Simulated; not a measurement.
In3SbN2 as one 6-atom ordering (P3m1) on the zincblende lattice (it has left that coordination), relaxed with r2SCAN. Around N lie 4 In at 2.14–2.18 Å; around N lie 4 In at 2.15 Å; around Sb lie 1 In at 2.87 Å; around In lie 4 N at 2.14–2.15 Å; around In lie 3 N at 2.15 Å and 1 Sb at 2.87 Å; around In lie 1 N at 2.18 Å.

Space group P3m1 (No. 156). a = 3.448 Å, b = 3.448 Å, c = 12.421 Å, α = 90.00°, β = 90.00°, γ = 120.00°

| atom | site | symmetry | x | y | z |
| --- | --- | --- | --- | --- | --- |
| N | 1a | 3m. | 0.0000 | 0.0000 | 0.0491 |
| N | 1b | 3m. | 0.3333 | 0.6667 | 0.2845 |
| Sb | 1c | 3m. | 0.6667 | 0.3333 | 0.5814 |
| In | 1b | 3m. | 0.3333 | 0.6667 | 0.1115 |
| In | 1c | 3m. | 0.6667 | 0.3333 | 0.3502 |
| In | 1a | 3m. | 0.0000 | 0.0000 | 0.8733 |

The questions ask for values computed with an electronic-structure code on this geometry. No magnetic order and no zero-point or thermal motion; the cell was built from a prototype and may be hypothetical.

Given (12×12×2 mesh): With PBE the bands overlap by 2.34 eV (counted from 1, band 32 peaks at Γ–M (0.30 of the way from Γ) and band 33 bottoms out at L): no gap.

Problem. How does the gap change from PBE to PBE+SOC (12×12×2)?

Solution. PBE+SOC gives no gap: the lowest nominally empty band dips 2.32 eV below the top of the last filled one (its bottom at L, the top at Γ–M (0.30 of the way from Γ)), so the cell is a metal or semimetal at this level.

Problem. What does r2SCAN give for the gap (12×12×2 mesh)?

Solution. r2SCAN gives no gap: the lowest nominally empty band dips 2.58 eV below the top of the last filled one (its bottom at L, the top at Γ–M (0.30 of the way from Γ)), so the cell is a metal or semimetal at this level.

Problem. What do these levels agree on?

Solution. No level opens a gap, but no hybrid is among them, and semilocal functionals can close a real gap.

Only the levels marked +SOC include spin-orbit coupling.

Where an edge lies off the special points, it is a point of the mesh or the k point where a search put PBE's edge or least direct gap, reused for the other functionals, whose own edges may lie a little apart; PBE's own value is read along its path and can be a few hundredths of an eV high.

Timing: 5 timed runs behind this (inputs of 6 atoms) needed 9.2 s to 3.3 min of wall time each (median 37 s), on 4 threads of Arm Neoverse V2. Among them: PBE band structure, 9.2 s; r2SCAN single point, 13 s; r2SCAN relaxation, 71 s; PBE relaxation, 3.3 min. Launch command: `dft run input.yaml --threads 4 --pin off --max-ram 6451MiB --backend cpu --events-out ev --progress --plain --runs-dir out`. The times give a sense of scale, and aren't a controlled comparison. The hosts were shared with other jobs. The program was a development build.
